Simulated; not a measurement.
GeBr$_{2}$: frozen-core PAW against all-electron methods

```xyz
3
Lattice="4.0708 0.0000 0.0000 -2.0354 3.5254 0.0000 0.0000 0.0000 7.2819" Properties=species:S:1:pos:R:3 pbc="T T T"
Ge    0.0000    0.0000    0.0000
Br    0.0000    2.3503    1.6057
Br    2.0354    1.1751    5.6762
```

Atoms are numbered in the order listed.

The cell was built from the CdI2 type and relaxed in the same program, and has space group P-3m1; it needn't be a known or the stable phase.

All numbers are computed: DFT, PBE, PAW with the program's default frozen-core files, scalar-relativistic; DFT, PBE, all-electron PAW with datasets made for the crystal, scalar-relativistic; DFT, PBE, all-electron LAPW, scalar-relativistic.

For PAW: a Γ-centred 12×12×7 k mesh, Fermi–Dirac smearing of 0.05 eV, cutoff 420 eV, no spin polarisation. The crystal-made all-electron datasets (AE datasets) take a cutoff of 160 eV at this cell. LAPW targets a basis error of 0.5 meV/atom. The runs share mesh, smearing and spin set-up. Plane-wave (PAW) pressures include the program's estimate of the Pulay term.

Stress and pressure are positive in compression.

Levels count from the top of the valence band.

```json
{"quantity": "pressure (GPa)", "PAW": "-0.01", "AE datasets": "0.00", "LAPW": "0.00"}
{"quantity": "band gap (eV)", "PAW": "2.265", "AE datasets": "2.266", "LAPW": "2.266"}
{"quantity": "highest filled level at A (eV)", "PAW": "-0.317", "AE datasets": "-0.316", "LAPW": "-0.316"}
{"quantity": "lowest empty level at A (eV)", "PAW": "2.265", "AE datasets": "2.266", "LAPW": "2.266"}
{"quantity": "highest filled level at M (eV)", "PAW": "-0.602", "AE datasets": "-0.602", "LAPW": "-0.602"}
{"quantity": "lowest empty level at M (eV)", "PAW": "3.239", "AE datasets": "3.241", "LAPW": "3.241"}
{"quantity": "highest filled level at H (eV)", "PAW": "-0.020", "AE datasets": "-0.021", "LAPW": "-0.021"}
{"quantity": "lowest empty level at H (eV)", "PAW": "4.014", "AE datasets": "4.014", "LAPW": "4.014"}
{"quantity": "field gradient Vzz at Ge1 (10²¹ V/m²)", "PAW": "0.61", "AE datasets": "0.62", "LAPW": "–"}
{"quantity": "field gradient Vzz at Br2 (10²¹ V/m²)", "PAW": "-0.69", "AE datasets": "-0.67", "LAPW": "–"}
```

Time and hardware: 3 timed runs behind this (inputs of 3 atoms) needed 43 s to 1.8 min of wall time each, on one thread (processor not recorded). Launch command: `dft run input.yaml --threads 1 --pin off --max-ram 3072MiB --backend cpu --events-out ev --progress --plain --runs-dir out`. The program was a development build.
